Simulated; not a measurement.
Below is a relaxed structure of Si₃Sn. The cell was found from a structure generator's guess, not taken from experiment.

Theory: DFT PBE, scalar-relativistic, plane waves, PAW. Cutoff 420 eV, Γ-centred mesh, Gaussian smearing, no spin polarisation.

```cif
data_structure
_symmetry_space_group_name_H-M 'P 1'
_symmetry_Int_Tables_number 1
_cell_length_a 4.2035
_cell_length_b 4.2035
_cell_length_c 4.2035
_cell_angle_alpha 90.000
_cell_angle_beta 90.000
_cell_angle_gamma 90.000
_cell_volume 74.28
loop_
_atom_site_label
_atom_site_type_symbol
_atom_site_fract_x
_atom_site_fract_y
_atom_site_fract_z
_atom_site_occupancy
Si1 Si 0.50000 0.00000 0.50000 1
Si2 Si 0.00000 0.50000 0.50000 1
Si3 Si 0.50000 0.50000 0.00000 1
Sn1 Sn 0.00000 0.00000 0.00000 1
```

Formation energies are uncorrected and refer to the elements' standard structures at the same level. The references include grey tin.

**Question.** Find its symmetry and describe it.

**Answer.** Pm-3m (No. 221), the Cu3Au (L1_2) type. Conventional cell: a = 4.204 Å. Around Si lie 4 Sn at 2.97 Å and 8 Si at 2.97 Å; Sn has 12 Si at 2.97 Å.

**Question.** What is its formation energy per atom?

**Answer.** +0.63 eV/atom. The separate elements lie lower, so it is unstable against them.

**Question.** Is it a metal?

**Answer.** Yes, bands cross the Fermi level on the 12×12×12 mesh.

The last run used a 12×12×12 mesh for its 4-atom cell and Gaussian smearing of 0.10 eV. A structure relaxed within its symmetry needn't be a true minimum. Another cell of Si3Sn relaxed alike, in P-6m2, lies 258 meV/atom lower, so this cell isn't the stable form at this level.

Wall-clock times with 4 atoms in the input, where recorded: PBE single point, 8.5 s; PBE cell relaxation (2 runs), 34 s to 2.4 min each. They ran on one thread of Intel Xeon Platinum 8259CL (Skylake/Cascade Lake). Launch command: `dft run input.yaml --threads 1 --pin off --max-ram 2560MiB --backend cpu --events-out ev --progress --plain --runs-dir out`. Each time covers all that its run computed. The hosts were shared, so the times are rough. The program was a development build.
